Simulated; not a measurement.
# Sb started on a Ti site in rutile TiO2, 72 atoms, charge 0

The calculation used DFT, PBEsol, PAW, plane waves.

Command:

```sh
dft run in.yaml --threads 8 --pin off --max-ram 118750MiB --runs-dir r --events-out ev --progress --plain --backend cuda --devices 0, --max-vram 170GiB
```

The input less its lattice and atoms (starting moments on atoms near the defect: 1 μB in all):

```yaml
crystal:
  symmetry: { detect: false }
kpoints:
  mp_grid: { grid: [1, 1, 1], shift: [0.25, 0.25, 0.25] }
hamiltonian:
  xc: pbesol
magnetization:
  spin_polarized: true
scf:
  occupations: { method: fermi_dirac, width: 0.01 }
relax:
  f_tol: 0.03
  max_steps: 80
  escape_saddle: false
  adjacent_minimum: "off"
output:
  forces: true
  eigenvalues: true
  populations: true
```

Start:

```xyz
72
Lattice="9.1828 0.0000 0.0000 0.0000 9.1828 0.0000 0.0000 0.0000 8.8166" Properties=species:S:1:pos:R:3 pbc="T T T"
Ti    0.0278    9.1625    8.8148
Ti    9.1485    0.0035    2.9496
Ti    9.1503    9.1806    5.8675
Ti    0.0089    4.5691    0.0153
Ti    9.1690    4.6046    2.9022
Ti    0.0226    4.6006    5.8549
Ti    4.6208    9.1648    0.0134
Ti    4.5944    9.1661    2.9365
Ti    4.5744    9.1683    5.8579
Ti    4.6136    4.5811    0.0066
Ti    4.5927    4.5967    5.8848
Ti    2.3029    2.3100    1.4547
Ti    2.3277    2.2877    4.3824
Ti    2.2991    2.2531    7.3260
Ti    2.2920    6.8843    1.4480
Ti    2.3051    6.8514    4.4193
Ti    2.3006    6.8804    7.3694
Ti    6.8847    2.2759    1.4458
Ti    6.8600    2.2798    4.3841
Ti    6.8795    2.3340    7.3534
Ti    6.9037    6.8707    1.4694
Ti    6.8925    6.8780    4.4226
Ti    6.8673    6.8740    7.3456
Sb    4.6141    4.5872    2.9455
O     1.3950    1.3635    0.0065
O     1.3902    1.3896    2.8966
O     1.4059    1.4036    5.8587
O     1.4106    6.0125    8.8145
O     1.3841    6.0204    2.9282
O     1.3822    5.9787    5.8602
O     5.9879    1.3911    8.8069
O     6.0031    1.4016    2.9092
O     5.9602    1.3670    5.8796
O     6.0047    5.9899    0.0022
O     5.9862    5.9983    2.9528
O     5.9867    5.9731    5.8806
O     3.1901    3.2134    0.0075
O     3.2138    3.2088    2.9316
O     3.2045    3.1835    5.8890
O     3.1881    7.7798    0.0241
O     3.2167    7.7680    2.9368
O     3.2194    7.7717    5.8621
O     7.7711    3.1670    8.7866
O     7.8104    3.1636    2.9286
O     7.7912    3.1715    5.8870
O     7.8229    7.8258    8.7981
O     7.7652    7.8321    2.9760
O     7.7711    7.7696    5.8642
O     0.8871    3.7143    1.5005
O     0.9279    3.7179    4.3917
O     0.8996    3.6657    7.3217
O     0.8879    8.2495    1.4944
O     0.8727    8.2982    4.4330
O     0.8960    8.2751    7.3617
O     5.4786    3.7035    1.4854
O     5.4596    3.6926    4.4075
O     5.4809    3.7101    7.3432
O     5.5132    8.3240    1.4807
O     5.4785    8.2685    4.4056
O     5.4563    8.2524    7.3409
O     3.6982    0.9523    1.4687
O     3.7487    0.9123    4.4124
O     3.6698    0.9002    7.3490
O     3.6834    5.4910    1.4571
O     3.7042    5.5069    4.4191
O     3.6935    5.4948    7.2990
O     8.3152    0.9375    1.4681
O     8.2472    0.8855    4.3813
O     8.2900    0.9041    7.3497
O     8.2826    5.5071    1.4375
O     8.2800    5.4934    4.4117
O     8.2866    5.5434    7.3503
```

Steps:

```json
{"step": "start", "energy less the first (eV)": "0.000", "largest force component (eV/Å)": "2.132"}
{"step": "1", "energy less the first (eV)": "-0.702", "largest force component (eV/Å)": "0.789"}
{"step": "2", "energy less the first (eV)": "-0.843", "largest force component (eV/Å)": "0.276"}
{"step": "3", "energy less the first (eV)": "-0.854", "largest force component (eV/Å)": "0.224"}
{"step": "4", "energy less the first (eV)": "-0.874", "largest force component (eV/Å)": "0.098"}
{"step": "5", "energy less the first (eV)": "-0.878", "largest force component (eV/Å)": "0.060"}
{"step": "6", "energy less the first (eV)": "-0.881", "largest force component (eV/Å)": "0.067"}
{"step": "7", "energy less the first (eV)": "-0.883", "largest force component (eV/Å)": "0.054"}
{"step": "8", "energy less the first (eV)": "-0.883", "largest force component (eV/Å)": "0.018"}
```

End:

```
Ti Sb O
1.0
     9.18283    0.00000    0.00000
     0.00000    9.18283    0.00000
     0.00000    0.00000    8.81661
Ti Sb O
23 1 48
Direct
  0.00061 0.00060 0.99972
  0.00215 0.00227 0.33384
  0.00033 0.00067 0.66654
  0.00351 0.49845 0.99952
  0.99822 0.49731 0.33288
  0.99843 0.50168 0.66641
  0.50353 0.99838 0.99988
  0.49818 0.99723 0.33315
  0.49850 0.00163 0.66625
  0.50160 0.50173 0.99156
  0.50283 0.50303 0.67587
  0.24999 0.24543 0.16276
  0.24677 0.24918 0.50323
  0.25405 0.25231 0.83252
  0.24693 0.75100 0.16572
  0.24644 0.74945 0.49948
  0.24900 0.75501 0.83263
  0.75101 0.24698 0.16593
  0.74930 0.24674 0.49970
  0.75470 0.24916 0.83291
  0.75548 0.75076 0.16408
  0.75337 0.75511 0.50071
  0.74949 0.74865 0.83292
  0.49989 0.49990 0.33334
  0.15200 0.15207 0.99874
  0.15202 0.15193 0.33201
  0.15191 0.15194 0.66748
  0.15133 0.65286 0.99960
  0.15253 0.65152 0.33290
  0.15107 0.65307 0.66624
  0.65344 0.15079 0.99954
  0.65168 0.15232 0.33290
  0.65298 0.15111 0.66630
  0.65240 0.65242 0.99966
  0.65384 0.65366 0.33332
  0.65286 0.65276 0.66612
  0.34698 0.34730 0.99978
  0.34625 0.34655 0.33324
  0.34708 0.34723 0.66522
  0.34754 0.84830 0.00009
  0.34806 0.84703 0.33309
  0.34699 0.84880 0.66603
  0.84853 0.34732 0.00010
  0.84710 0.34802 0.33313
  0.84852 0.34727 0.66598
  0.84800 0.84827 0.99875
  0.84791 0.84828 0.33243
  0.84823 0.84825 0.66782
  0.09750 0.40154 0.16655
  0.09704 0.40132 0.49951
  0.09830 0.40257 0.83259
  0.09701 0.90181 0.16635
  0.09726 0.90241 0.49923
  0.09781 0.90297 0.83303
  0.59894 0.40071 0.16293
  0.59945 0.40096 0.50332
  0.59782 0.39727 0.83238
  0.59823 0.90202 0.16628
  0.59857 0.90246 0.49983
  0.59753 0.90133 0.83260
  0.40176 0.09741 0.16621
  0.40135 0.09733 0.49924
  0.40259 0.09829 0.83317
  0.40086 0.59892 0.16286
  0.40097 0.59962 0.50331
  0.39739 0.59801 0.83241
  0.90200 0.09706 0.16632
  0.90244 0.09746 0.49928
  0.90298 0.09788 0.83297
  0.90238 0.59833 0.16608
  0.90241 0.59885 0.49956
  0.90143 0.59749 0.83315
```

The calculation finished and met its thresholds.

Time: 13 s of wall time on one NVIDIA GB200 with 8 processor threads, on a host shared with other runs; peak host memory 2 GiB.

Q: How much energy did the relaxation gain, and which atom moved most?

A: 0.88 eV in 8 steps, from a start with small random displacements; atom 10 (Ti) moved 0.09 Å, the median atom 0.04 Å (drift of the whole cell removed).

The moment started at 1 μB and ended at 1.0 μB; no other spin state is shown. The one k point has no symmetry partners, which can distort the end along one axis.
